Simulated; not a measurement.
All numbers below come from DFT PBE, scalar-relativistic, plane waves, PAW. Settings: cutoff 420 eV, Γ-centred meshes spaced at most about 0.3 Å⁻¹ (2π included), Gaussian smearing. No spin polarisation in the final relaxations.

Temperature and zero-point effects are left out.

Compare these two cells of Sc2GaN3, each relaxed at this level.

A.

```cif
data_structure
_symmetry_space_group_name_H-M 'P6_3mc'
_symmetry_Int_Tables_number 186
_cell_length_a 3.4575
_cell_length_b 3.4575
_cell_length_c 15.7068
_cell_angle_alpha 90.000
_cell_angle_beta 90.000
_cell_angle_gamma 120.000
_cell_volume 162.61
loop_
_atom_site_label
_atom_site_type_symbol
_atom_site_symmetry_multiplicity
_atom_site_Wyckoff_symbol
_atom_site_fract_x
_atom_site_fract_y
_atom_site_fract_z
_atom_site_occupancy
Sc1 Sc 2 b 0.33333 0.66667 0.33071 1
Sc2 Sc 2 b 0.33333 0.66667 0.65778 1
Ga1 Ga 2 b 0.33333 0.66667 0.00025 1
N1 N 2 b 0.33333 0.66667 0.12552 1
N2 N 2 b 0.33333 0.66667 0.46788 1
N3 N 2 b 0.33333 0.66667 0.79285 1
```

B.

```cif
data_structure
_symmetry_space_group_name_H-M 'I-4m2'
_symmetry_Int_Tables_number 119
_cell_length_a 3.3785
_cell_length_b 3.3785
_cell_length_c 14.3434
_cell_angle_alpha 90.000
_cell_angle_beta 90.000
_cell_angle_gamma 90.000
_cell_volume 163.72
loop_
_atom_site_label
_atom_site_type_symbol
_atom_site_symmetry_multiplicity
_atom_site_Wyckoff_symbol
_atom_site_fract_x
_atom_site_fract_y
_atom_site_fract_z
_atom_site_occupancy
Sc1 Sc 4 e 0.50000 0.50000 0.16281 1
Ga1 Ga 2 a 0.00000 0.00000 0.00000 1
N1 N 2 d 0.50000 0.00000 0.25000 1
N2 N 4 f 0.00000 0.50000 0.42344 1
```

Task: Which form is favoured at zero pressure, and by what margin per atom?

Result: A is lower, by 49 meV/atom. A has Sc and Ga ordered on wurtzite sites, space group P6_3mc (No. 186), 13.6 Å³/atom and a gap of 2.21 eV on its mesh; B has Sc and Ga ordered on zinc blende sites, space group I-4m2 (No. 119), 13.6 Å³/atom and a gap of 2.27 eV. In A, around Sc on its first site lie 4 N at 2.08–2.15 Å; around Ga lie 4 N at 1.97–2.06 Å, 6 Sc at 3.18–3.33 Å and 1 N at 3.26 Å; N on its first site has 1 Ga at 1.97 Å and 3 Sc at 2.06 Å; 3 more sites not described. In B, Sc has 4 N at 2.09–2.10 Å; Ga is surrounded by 4 N at 2.01 Å; around N on a site of symmetry -4m2 lie 4 Sc at 2.10 Å; 1 more site not described. Both come from invented guesses.

Kohn–Sham gaps at this level usually fall short of measured ones. Cells relaxed within their symmetry can be saddle points.

Time and hardware: of two of the runs behind this (PBE cell relaxation; inputs of 6 to 12 atoms), the shorter needed 4.9 min of wall time and the longer 6.1 min, on one thread of Intel Xeon at 2.5 GHz (Skylake/Cascade Lake). Launch command: `dft run input.yaml --threads 1 --pin off --max-ram 2560MiB --backend cpu --events-out ev --progress --plain --runs-dir out`. The hosts were shared, and the program was a development build.
